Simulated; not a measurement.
# TaN/SiC/TaN: conductance against the thickness of the layer, part 2 of 3

Aim: the conductance of TaN/SiC/TaN junctions as the barrier thickens. Both electrodes are TaN rock salt(111); the barrier is SiC wurtzite(0001) (whole bilayers). In the first transport cell, after relaxation, the nearest pair of electrode and barrier is Ta–C at 2.16 Å, along the normal, at the lower face and Ta–C at 2.63 Å, along the normal, at the upper one. All share a net of side 3.125 Å, which strains the lower electrode by +0.0 % and the barrier by +1.1 %, against typed lattice constants near PBE's. The first steps treat the bulk electrodes alone.

PBE DFT, plane waves, PAW files (the session's first sound run).

So far, transmission at the Fermi level (a spin, zone mean): step 4 (T(E) of the junction) 0.0417. Also channels of the lower lead: step 4 1.88.

## (5) Conductance on a fine mesh, atomic planes in the barrier 4, gap between the electrodes 7.3 Å

System of this step: TaN/SiC/TaN. The cell holds 34 atoms: 16 Ta, 14 N, 2 C and 2 Si. Cell: a = 3.125 Å, b = 3.125 Å, c = 56.996 Å, α = 90.0°, β = 90.0°, γ = 120.0°. Regions: left electrode, 15 atoms (8 Ta and 7 N); barrier, 4 atoms (2 C and 2 Si); right electrode, 15 atoms (8 Ta and 7 N). Vacuum lies along c.

The conductance needs T(E) within ten thermal energies of the Fermi level, on steps under 1.5 kT, and a finer mesh (30×30), since the current can rest on few wavevectors.

The input, input.yaml:

```yaml
crystal:
  lattice:
    - [3.125, 0.0, 0.0]
    - [-1.5625, 2.7063293868, 0.0]
    - [0.0, 0.0, 56.9958349335]
  atoms:
    - { symbol: Ta, position: [0.33333333, 0.66666667, 0.1228159919] }
    - { symbol: "N", position: [0.66666667, 0.33333333, 0.1451519317] }
    - { symbol: Ta, position: [0.0, 0.0, 0.1674878716] }
    - { symbol: "N", position: [0.33333333, 0.66666667, 0.1898238114] }
    - { symbol: Ta, position: [0.66666667, 0.33333333, 0.2121597513] }
    - { symbol: "N", position: [0.0, 0.0, 0.2344956912] }
    - { symbol: Ta, position: [0.33333333, 0.66666667, 0.256831631] }
    - { symbol: "N", position: [0.66666667, 0.33333333, 0.2791675709] }
    - { symbol: Ta, position: [0.0, 0.0, 0.3015035107] }
    - { symbol: "N", position: [0.33333333, 0.66666667, 0.3238394506] }
    - { symbol: Ta, position: [0.66666667, 0.33333333, 0.3461753905] }
    - { symbol: "N", position: [0.0, 0.0, 0.3685113303] }
    - { symbol: Ta, position: [0.33333333, 0.66666667, 0.3908472702] }
    - { symbol: "N", position: [0.66666667, 0.33333333, 0.41318321] }
    - { symbol: Ta, position: [0.0, 0.0, 0.436473552] }
    - { symbol: C, position: [0.0, 0.0, 0.4743916173] }
    - { symbol: Si, position: [0.33333333, 0.66666667, 0.4837454069] }
    - { symbol: C, position: [0.33333333, 0.66666667, 0.5183283772] }
    - { symbol: Si, position: [0.0, 0.0, 0.5286755238] }
    - { symbol: Ta, position: [0.33333333, 0.66666667, 0.5645517898] }
    - { symbol: "N", position: [0.66666667, 0.33333333, 0.58681679] }
    - { symbol: Ta, position: [0.0, 0.0, 0.6091527298] }
    - { symbol: "N", position: [0.33333333, 0.66666667, 0.6314886697] }
    - { symbol: Ta, position: [0.66666667, 0.33333333, 0.6538246095] }
    - { symbol: "N", position: [0.0, 0.0, 0.6761605494] }
    - { symbol: Ta, position: [0.33333333, 0.66666667, 0.6984964893] }
    - { symbol: "N", position: [0.66666667, 0.33333333, 0.7208324291] }
    - { symbol: Ta, position: [0.0, 0.0, 0.743168369] }
    - { symbol: "N", position: [0.33333333, 0.66666667, 0.7655043088] }
    - { symbol: Ta, position: [0.66666667, 0.33333333, 0.7878402487] }
    - { symbol: "N", position: [0.0, 0.0, 0.8101761886] }
    - { symbol: Ta, position: [0.33333333, 0.66666667, 0.8325121284] }
    - { symbol: "N", position: [0.66666667, 0.33333333, 0.8548480683] }
    - { symbol: Ta, position: [0.0, 0.0, 0.8771840081] }
kpoints:
  mp_grid: { grid: [12, 12, 1] }
scf:
  occupations: { method: fermi_dirac, width: 0.1 }
  max_iter: 150
hamiltonian:
  xc: pbe
output:
  transmission:
    kmesh: [30, 30]
    e_range: [-0.26, 0.27]
    de: 0.0375
    leads: [[6, 8], [26, 28]]
```

On the command line:

```sh
> dft run input.yaml --threads 4 --pin off --max-ram 12288MiB --backend cpu --events-out ev --progress --plain --runs-dir out
```

The job ended after 3.3 min (4 threads of Arm Neoverse V1, shared host; peak memory 2.6 GiB; 12 min of CPU time).

This step gave:

| Quantity | Value |
| --- | --- |
| free energy | -166086.4213 eV |
| Fermi energy | 14.74 eV |
| transmission at the Fermi level (a spin, zone mean) | 0.1365 |
| channels of the lower lead | 1.847 |
| channels of the upper lead | 1.847 |
| potential step in the lower lead | 21.8 meV |
| ballistic conductance of the lower lead | 1.68e15 S/m² |
| potential step in the upper lead | 17.8 meV |
| ballistic conductance of the upper lead | 1.68e15 S/m² |
| junction conductance | 1.35e14 S/m² |
| error estimates by source, in the log's order | 2.6, 1.8, 9.5, 42.2, 6.5 % |
| resistance-area product beyond the leads | 0.006837 Ω um² |

One spin. Table of transmission, zone mean by energy, zero at the Fermi level:

| energy (eV) | transmission, zone mean |
| --- | --- |
| -0.260 | 0.169 |
| -0.223 | 0.175 |
| -0.185 | 0.196 |
| -0.147 | 0.220 |
| -0.110 | 0.225 |
| -0.072 | 0.213 |
| -0.035 | 0.164 |
| 0.003 | 0.137 |
| 0.040 | 0.121 |
| 0.077 | 0.125 |
| 0.115 | 0.126 |
| 0.152 | 0.127 |
| 0.190 | 0.116 |
| 0.228 | 0.112 |
| 0.265 | 0.115 |

One spin. Open channels, zone mean against energy, zero at the Fermi level:

| energy (eV) | lower lead | upper lead |
| --- | --- | --- |
| -0.260 | 1.83 | 1.81 |
| -0.223 | 1.84 | 1.84 |
| -0.185 | 1.87 | 1.87 |
| -0.147 | 1.83 | 1.87 |
| -0.110 | 1.88 | 1.88 |
| -0.072 | 1.81 | 1.82 |
| -0.035 | 1.83 | 1.79 |
| 0.003 | 1.85 | 1.85 |
| 0.040 | 1.86 | 1.82 |
| 0.077 | 1.81 | 1.82 |
| 0.115 | 1.82 | 1.80 |
| 0.152 | 1.88 | 1.81 |
| 0.190 | 1.86 | 1.88 |
| 0.228 | 1.86 | 1.84 |
| 0.265 | 1.87 | 1.86 |

Transmission over k1 and k2. At 0.0025 eV from the Fermi level.

Values, 12 rows by 16 columns, each cell a mean:
```
0.154 0.190 0.168 0.258 0.206 0.231 0.220 0.163 0.205 0.085 0.029 0.165 0.256 0.215 0.085 0.038
0.150 0.204 0.159 0.093 0.180 0.139 0.157 0.097 0.150 0.164 0.153 0.179 0.184 0.151 0.167 0.145
0.271 0.222 0.114 0.074 0.087 0.073 0.073 0.079 0.051 0.104 0.239 0.243 0.285 0.216 0.201 0.268
0.274 0.199 0.134 0.093 0.059 0.051 0.033 0.042 0.061 0.075 0.122 0.161 0.245 0.229 0.118 0.161
0.098 0.238 0.149 0.098 0.042 0.033 0.044 0.060 0.049 0.032 0.053 0.110 0.179 0.234 0.036 0.037
0.177 0.190 0.114 0.070 0.064 0.046 0.054 0.104 0.108 0.061 0.042 0.065 0.075 0.108 0.159 0.186
0.118 0.131 0.148 0.096 0.104 0.053 0.034 0.062 0.097 0.081 0.039 0.040 0.068 0.092 0.153 0.152
0.103 0.019 0.144 0.249 0.205 0.088 0.055 0.040 0.046 0.038 0.040 0.039 0.064 0.111 0.206 0.252
0.267 0.185 0.178 0.259 0.215 0.197 0.147 0.083 0.067 0.041 0.043 0.062 0.076 0.127 0.219 0.184
0.270 0.235 0.164 0.217 0.243 0.257 0.245 0.108 0.064 0.108 0.097 0.102 0.095 0.063 0.170 0.287
0.052 0.095 0.165 0.214 0.175 0.090 0.026 0.140 0.166 0.156 0.218 0.181 0.191 0.182 0.154 0.126
0.141 0.048 0.136 0.268 0.264 0.175 0.028 0.144 0.198 0.108 0.202 0.233 0.268 0.258 0.076 0.186
```
Columns: k1 (b1) from -0.5 to 0.467; rows upwards: k2 (b2) from -0.5 to 0.467.

G = 1.3e14 S/m² (1/G = 0.00743 Ω µm²). The largest error estimate is 42 %, from the leads' potential steps. In the worse lead the potential repeats within 22 meV, which the program lets pass, though it still puts 42 % of error on the junction's conductance through them. By hand, Landauer's formula with T at one energy: G = (e²/h) ΣT / A = 3.874e-5 S × 0.273 / 8.457 Å² = 1.3e14 S/m², with T summed over both spins. The printed value averages T over the Fermi window and is 1.1 times this.

## (6) Conductance on a fine mesh, 38 atoms

System of this step: TaN/SiC/TaN. The cell holds 38 atoms: 16 Ta, 14 N, 4 C and 4 Si. Cell: a = 3.125 Å, b = 3.125 Å, c = 62.042 Å, α = 90.0°, β = 90.0°, γ = 120.0°. Regions: left electrode, 15 atoms (8 Ta and 7 N); barrier, 8 atoms (4 C and 4 Si); right electrode, 15 atoms (8 Ta and 7 N). Vacuum lies along c.

Barrier layers are added or taken out in the middle, and the relaxed faces stay.

The input, input.yaml:

```yaml
crystal:
  lattice:
    - [3.125, 0.0, 0.0]
    - [-1.5625, 2.7063293868, 0.0]
    - [0.0, 0.0, 62.0424722372]
  atoms:
    - { symbol: Ta, position: [0.33333333, 0.66666667, 0.112825936] }
    - { symbol: "N", position: [0.66666667, 0.33333333, 0.1333450335] }
    - { symbol: Ta, position: [0.0, 0.0, 0.1538641311] }
    - { symbol: "N", position: [0.33333333, 0.66666667, 0.1743832287] }
    - { symbol: Ta, position: [0.66666667, 0.33333333, 0.1949023262] }
    - { symbol: "N", position: [0.0, 0.0, 0.2154214238] }
    - { symbol: Ta, position: [0.33333333, 0.66666667, 0.2359405214] }
    - { symbol: "N", position: [0.66666667, 0.33333333, 0.256459619] }
    - { symbol: Ta, position: [0.0, 0.0, 0.2769787165] }
    - { symbol: "N", position: [0.33333333, 0.66666667, 0.2974978141] }
    - { symbol: Ta, position: [0.66666667, 0.33333333, 0.3180169117] }
    - { symbol: "N", position: [0.0, 0.0, 0.3385360092] }
    - { symbol: Ta, position: [0.33333333, 0.66666667, 0.3590551068] }
    - { symbol: "N", position: [0.66666667, 0.33333333, 0.3795742044] }
    - { symbol: Ta, position: [0.0, 0.0, 0.4009700714] }
    - { symbol: C, position: [0.0, 0.0, 0.4358038186] }
    - { symbol: Si, position: [0.33333333, 0.66666667, 0.4443967555] }
    - { symbol: C, position: [0.33333333, 0.66666667, 0.4761666898] }
    - { symbol: Si, position: [0.0, 0.0, 0.4852856055] }
    - { symbol: C, position: [0.0, 0.0, 0.5168713403] }
    - { symbol: Si, position: [0.33333333, 0.66666667, 0.5259893873] }
    - { symbol: C, position: [0.33333333, 0.66666667, 0.5575083437] }
    - { symbol: Si, position: [0.0, 0.0, 0.5670138363] }
    - { symbol: Ta, position: [0.33333333, 0.66666667, 0.5999718674] }
    - { symbol: "N", position: [0.66666667, 0.33333333, 0.6204257956] }
    - { symbol: Ta, position: [0.0, 0.0, 0.6409448932] }
    - { symbol: "N", position: [0.33333333, 0.66666667, 0.6614639908] }
    - { symbol: Ta, position: [0.66666667, 0.33333333, 0.6819830883] }
    - { symbol: "N", position: [0.0, 0.0, 0.7025021859] }
    - { symbol: Ta, position: [0.33333333, 0.66666667, 0.7230212835] }
    - { symbol: "N", position: [0.66666667, 0.33333333, 0.743540381] }
    - { symbol: Ta, position: [0.0, 0.0, 0.7640594786] }
    - { symbol: "N", position: [0.33333333, 0.66666667, 0.7845785762] }
    - { symbol: Ta, position: [0.66666667, 0.33333333, 0.8050976738] }
    - { symbol: "N", position: [0.0, 0.0, 0.8256167713] }
    - { symbol: Ta, position: [0.33333333, 0.66666667, 0.8461358689] }
    - { symbol: "N", position: [0.66666667, 0.33333333, 0.8666549665] }
    - { symbol: Ta, position: [0.0, 0.0, 0.887174064] }
kpoints:
  mp_grid: { grid: [12, 12, 1] }
scf:
  occupations: { method: fermi_dirac, width: 0.1 }
  max_iter: 150
hamiltonian:
  xc: pbe
output:
  transmission:
    kmesh: [30, 30]
    e_range: [-0.26, 0.27]
    de: 0.0375
    leads: [[6, 8], [30, 32]]
```

The job ended after 4.1 min (4 threads; peak memory 2.9 GiB).

Numbers from this step:

One spin. Transmission, zone mean against energy, zero at the Fermi level:

| energy (eV) | transmission, zone mean |
| --- | --- |
| -0.260 | 0.0145 |
| -0.223 | 0.0159 |
| -0.185 | 0.0173 |
| -0.147 | 0.0197 |
| -0.110 | 0.0204 |
| -0.072 | 0.0192 |
| -0.035 | 0.0202 |
| 0.003 | 0.0181 |
| 0.040 | 0.0178 |
| 0.077 | 0.0184 |
| 0.115 | 0.0150 |
| 0.152 | 0.00974 |
| 0.190 | 0.00994 |
| 0.228 | 0.00754 |
| 0.265 | 0.00668 |

One spin. Table of open channels, zone mean by energy, zero at the Fermi level:

| energy (eV) | lower lead | upper lead |
| --- | --- | --- |
| -0.260 | 1.83 | 1.81 |
| -0.223 | 1.84 | 1.84 |
| -0.185 | 1.87 | 1.87 |
| -0.147 | 1.83 | 1.87 |
| -0.110 | 1.88 | 1.88 |
| -0.072 | 1.81 | 1.82 |
| -0.035 | 1.83 | 1.79 |
| 0.003 | 1.85 | 1.85 |
| 0.040 | 1.85 | 1.82 |
| 0.077 | 1.81 | 1.82 |
| 0.115 | 1.82 | 1.80 |
| 0.152 | 1.88 | 1.82 |
| 0.190 | 1.86 | 1.88 |
| 0.228 | 1.86 | 1.84 |
| 0.265 | 1.87 | 1.86 |

Transmission over k1 and k2. At 0.0025 eV from the Fermi level.

Ten even steps from '0' (0.000) to '9' (0.352), each cell a mean:
```
000000000000000000014000002400
000100000000000000019100001551
000000000000000000014200000032
200000000000000000002000000000
000000000000000000000000000000
000000000000000000000000000000
100000000000000000000000012451
100000000000000000000000011432
000000000000000000000000000000
000000000000000000000000000000
000100000000000000000000000100
000000000000000000000000000000
000000000000000000000000000000
011201000000000000000000000000
217722000000000000000000000000
001110000000000000000000000000
000000000000000000000000000000
100000000010000000000000000000
111000000120000000000000000000
017210000191000100000000000100
000620000161000000000000000000
000012000021000000002000020000
```
Columns: k1 (b1) from -0.5 to 0.467; rows upwards: k2 (b2) from -0.5 to 0.467.

G = 1.7e13 S/m² (1/G = 0.0583 Ω µm²), 0.13 times the step before of this kind. The largest error estimate is 46 %, from the leads' potential steps. In the worse lead the potential repeats within 22 meV, which the program lets pass, though it still puts 46 % of error on the junction's conductance through them.

## (7) Conductance on a fine mesh, atomic planes in the barrier 12, gap between the electrodes 17.39 Å

System of this step: TaN/SiC/TaN. The cell holds 42 atoms: 16 Ta, 14 N, 6 C and 6 Si. Cell: a = 3.125 Å, b = 3.125 Å, c = 67.089 Å, α = 90.0°, β = 90.0°, γ = 120.0°. Regions: left electrode, 15 atoms (8 Ta and 7 N); barrier, 12 atoms (6 C and 6 Si); right electrode, 15 atoms (8 Ta and 7 N). Vacuum lies along c.

The input, input.yaml:

```yaml
crystal:
  lattice:
    - [3.125, 0.0, 0.0]
    - [-1.5625, 2.7063293868, 0.0]
    - [0.0, 0.0, 67.089109541]
  atoms:
    - { symbol: Ta, position: [0.33333333, 0.66666667, 0.104338842] }
    - { symbol: "N", position: [0.66666667, 0.33333333, 0.1233144336] }
    - { symbol: Ta, position: [0.0, 0.0, 0.1422900251] }
    - { symbol: "N", position: [0.33333333, 0.66666667, 0.1612656167] }
    - { symbol: Ta, position: [0.66666667, 0.33333333, 0.1802412083] }
    - { symbol: "N", position: [0.0, 0.0, 0.1992167998] }
    - { symbol: Ta, position: [0.33333333, 0.66666667, 0.2181923914] }
    - { symbol: "N", position: [0.66666667, 0.33333333, 0.237167983] }
    - { symbol: Ta, position: [0.0, 0.0, 0.2561435745] }
    - { symbol: "N", position: [0.33333333, 0.66666667, 0.2751191661] }
    - { symbol: Ta, position: [0.66666667, 0.33333333, 0.2940947577] }
    - { symbol: "N", position: [0.0, 0.0, 0.3130703492] }
    - { symbol: Ta, position: [0.33333333, 0.66666667, 0.3320459408] }
    - { symbol: "N", position: [0.66666667, 0.33333333, 0.3510215324] }
    - { symbol: Ta, position: [0.0, 0.0, 0.3708079402] }
    - { symbol: C, position: [0.0, 0.0, 0.403021392] }
    - { symbol: Si, position: [0.33333333, 0.66666667, 0.4109679433] }
    - { symbol: C, position: [0.33333333, 0.66666667, 0.440348051] }
    - { symbol: Si, position: [0.0, 0.0, 0.4487810155] }
    - { symbol: C, position: [0.0, 0.0, 0.4779907798] }
    - { symbol: Si, position: [0.33333333, 0.66666667, 0.4864229408] }
    - { symbol: C, position: [0.33333333, 0.66666667, 0.5155709499] }
    - { symbol: Si, position: [0.0, 0.0, 0.5240039144] }
    - { symbol: C, position: [0.0, 0.0, 0.5532136786] }
    - { symbol: Si, position: [0.33333333, 0.66666667, 0.5616458397] }
    - { symbol: C, position: [0.33333333, 0.66666667, 0.5907938488] }
    - { symbol: Si, position: [0.0, 0.0, 0.5995843107] }
    - { symbol: Ta, position: [0.33333333, 0.66666667, 0.6300631432] }
    - { symbol: "N", position: [0.66666667, 0.33333333, 0.6489784676] }
    - { symbol: Ta, position: [0.0, 0.0, 0.6679540592] }
    - { symbol: "N", position: [0.33333333, 0.66666667, 0.6869296508] }
    - { symbol: Ta, position: [0.66666667, 0.33333333, 0.7059052423] }
    - { symbol: "N", position: [0.0, 0.0, 0.7248808339] }
    - { symbol: Ta, position: [0.33333333, 0.66666667, 0.7438564255] }
    - { symbol: "N", position: [0.66666667, 0.33333333, 0.762832017] }
    - { symbol: Ta, position: [0.0, 0.0, 0.7818076086] }
    - { symbol: "N", position: [0.33333333, 0.66666667, 0.8007832002] }
    - { symbol: Ta, position: [0.66666667, 0.33333333, 0.8197587917] }
    - { symbol: "N", position: [0.0, 0.0, 0.8387343833] }
    - { symbol: Ta, position: [0.33333333, 0.66666667, 0.8577099749] }
    - { symbol: "N", position: [0.66666667, 0.33333333, 0.8766855664] }
    - { symbol: Ta, position: [0.0, 0.0, 0.895661158] }
kpoints:
  mp_grid: { grid: [12, 12, 1] }
scf:
  occupations: { method: fermi_dirac, width: 0.1 }
  max_iter: 150
hamiltonian:
  xc: pbe
output:
  transmission:
    kmesh: [30, 30]
    e_range: [-0.26, 0.27]
    de: 0.0375
    leads: [[6, 8], [34, 36]]
```

The job ended after 5 min (4 threads; peak memory 3.3 GiB; 19 min of CPU time).

One spin. Transmission, zone mean against energy, zero at the Fermi level:

| energy (eV) | transmission, zone mean |
| --- | --- |
| -0.260 | 8.6e-4 |
| -0.223 | 8.7e-4 |
| -0.185 | 0.00105 |
| -0.147 | 0.00116 |
| -0.110 | 0.00125 |
| -0.072 | 0.00143 |
| -0.035 | 0.00152 |
| 0.003 | 0.00162 |
| 0.040 | 0.00189 |
| 0.077 | 0.00238 |
| 0.115 | 0.00279 |
| 0.152 | 0.00391 |
| 0.190 | 0.00253 |
| 0.228 | 0.00123 |
| 0.265 | 8.8e-4 |

G = 1.6e12 S/m² (1/G = 0.641 Ω µm²), 0.091 times the step before of this kind. The largest error estimate is 42 %, from the leads' potential steps. In the worse lead the potential repeats within 21 meV, which the program lets pass, though it still puts 42 % of error on the junction's conductance through them.

(Part 2 of 3 ends here.)

[Logs are printed without paths, hosts, clocks, repeated set-up lines and the standing remarks that a program may print on its own settings, such as how far it seeks lower states.]

[Hosts, paths, dates, database ids (printed as entryN), source tags and the programs' standing remarks are cut or masked in the printed files.]
